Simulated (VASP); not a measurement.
# MgH₂: convergence, relaxation of the atoms

MgH₂, P1 (no. 1), 9 atoms in the cell. LDA, relaxation of the atoms; PAW potentials Mg, H (LDA set). VASP 6.6.1.

Wanted: energy within 1 meV/atom; two shortest distances of each atom within 0.01 Å.

POSCAR:
```
MgH2
1.0
    0.0000000000      2.3810671700      2.3810671700
    2.3810671700      0.0000000000      2.3810671700
    7.1432015000      7.1432015000      0.0000000000
Mg H
3 6
Direct
   -0.0015570000      0.0055020000      0.0070210000
    0.0253350000     -0.0180160000      0.3322030000
    0.0082800000     -0.0033420000      0.6680760000
    0.2407980000      0.2694400000      0.0852090000
    0.2380400000      0.2422620000      0.4176060000
    0.2243210000      0.2615000000      0.7574780000
    0.7444620000      0.7501050000      0.2478840000
    0.7741930000      0.7494310000      0.5863530000
    0.7461280000      0.7431170000      0.8981690000
```

The series start from Force threshold EDIFFG (eV/Å): -0.02; Electronic threshold EDIFF (eV): 1e-6; Relaxation method: conjugate gradient, POTIM 0.5; Mixing and least electronic steps: default. Each series keeps the choices made before it, and each single choice may use up half of a tolerance.

## Force threshold EDIFFG (eV/Å)

| Force threshold EDIFFG (eV/Å) | Energy less reference (meV/atom) | Two shortest distances of each atom, largest deviation (Å) | SCF iterations |
|---|---|---|---|
| -0.1 | 0.3 | 0.022 | 43 |
| -0.05 | 0.2 | 0.013 | 47 |
| -0.03 | 0.1 | 0.006 | 51 |
| -0.02 | 0.0 | 0.005 | 55 |
| -0.01 | 0.0 | 0.001 | 67 |
| -0.005 | 0.0 | 0.001 | 67 |
| -0.002 (reference) | 0.0 | 0.000 | 70 |

Chosen: -0.01, the loosest value from which every tighter one stays within half of the tolerance.

The chosen run and the next tighter one took the same steps, so the threshold itself isn't tested here.

## Electronic threshold EDIFF (eV)

| Electronic threshold EDIFF (eV) | Energy less reference (meV/atom) | Two shortest distances of each atom, largest deviation (Å) | SCF iterations | Time (s) |
|---|---|---|---|---|
| 0.001 | 0.0 | 0.001 | 56 | 15 |
| 0.0001 | 0.0 | 0.001 | 55 | 14 |
| 1e-5 | 0.0 | 0.003 | 50 | 12 |
| 1e-6 | 0.0 | 0.000 | 67 | 15 |
| 1e-7 (reference) | 0.0 | 0.000 | 81 | 18 |

Chosen: 0.001.

## Relaxation method

| Relaxation method | Energy less reference (meV/atom) | Two shortest distances of each atom, largest deviation (Å) | SCF iterations | Time (s) |
|---|---|---|---|---|
| conjugate gradient, POTIM 0.5 | 0.0 | 0.000 | 56 | 15 |
| conjugate gradient, POTIM 0.2 | 0.0 | 0.001 | 45 | 12 |
| conjugate gradient, POTIM 1.0 | 0.0 | 0.003 | 50 | 14 |
| quasi-Newton, POTIM 0.5 | 0.0 | 0.002 | 48 | 14 |
| quasi-Newton, POTIM 0.3, 10 steps kept | 0.0 | 0.001 | 39 | 11 |
| quasi-Newton, POTIM 0.5, at least 5 electronic steps | 0.0 | 0.003 | 61 | 12 |
| damped dynamics, POTIM 0.2, SMASS 0.4 | 0.0 | 0.001 | 58 | 16 |
| damped dynamics, POTIM 0.4, SMASS 0.8 | 0.0 | 0.004 | 41 | 11 |
| velocity quench, POTIM 0.1 | 0.0 | 0.001 | 40 | 10 |

Chosen: quasi-Newton, POTIM 0.3, 10 steps kept; it saves 4.4 s of 15.

## Mixing and least electronic steps

| Mixing and least electronic steps | Energy less reference (meV/atom) | Two shortest distances of each atom, largest deviation (Å) | SCF iterations | Time (s) |
|---|---|---|---|---|
| default | 0.0 | 0.000 | 39 | 11 |
| MAXMIX 40 | 0.0 | 0.000 | 34 | 8.9 |
| NELMIN 4 | 0.0 | 0.003 | 47 | 10 |
| NELMIN 4, MAXMIX 40 | 0.0 | 0.003 | 47 | 10 |
| ALGO Fast | 0.0 | 0.001 | 37 | 9.5 |

Chosen: MAXMIX 40; it saves 2.1 s of 11.

## All choices together

| Input | Energy less reference (meV/atom) | Two shortest distances of each atom, largest deviation (Å) |
|---|---|---|
| program defaults (naive) | 0.1 | 0.010 |
| chosen settings | 0.0 | 0.002 |
| reference settings throughout | 0.0 | 0.000 |

The tolerance is met.

## The input

INCAR:
```
ALGO = Normal ; EDIFF = 0.001
EDIFFG = -0.01 ; ENCUT = 300
GGA = CA ; IBRION = 1
ISIF = 2 ; ISMEAR = 0
KPAR = 4 ; LASPH = True
LCHARG = False ; LREAL = False
LWAVE = False ; MAXMIX = 40
NELM = 100 ; NFREE = 10
NSW = 150 ; POTIM = 0.3
PREC = Normal ; SIGMA = 0.05
```

KPOINTS:
```
k-points
0
Gamma
  6 6 2
```

Commands:
```
cat potpaw_LDA.64/Mg/POTCAR potpaw_LDA.64/H/POTCAR > POTCAR
mpirun -np 4 vasp_std > vasp.out
```

The naive input happens to agree within the tolerance here, in 8.0 s.

Limits: the start was distorted on purpose (atoms moved at random), so the space group given is the start's and not the crystal's.

The chosen input took VASP 6.6.1 8.9 s on 4 cores (AMD EPYC 9R45 (Zen 5)), a shared host.

## An input that fails: ionic step far too long

VASP's message: internal error in: us.F  at line: 1398 internal ERROR SETYLM_AUG: 27 -2 1939848968 0 26 0 -3 If you are not a developer, you should not encounter this problem. Please submit a bug report.

Changes against the starting input:
```
- NELM = 100
- IBRION = 2
- NSW = 150
- POTIM = 0.5
+ NELM = 60
+ IBRION = 3
+ NSW = 30
+ POTIM = 5.0
+ SMASS = 0.4
```
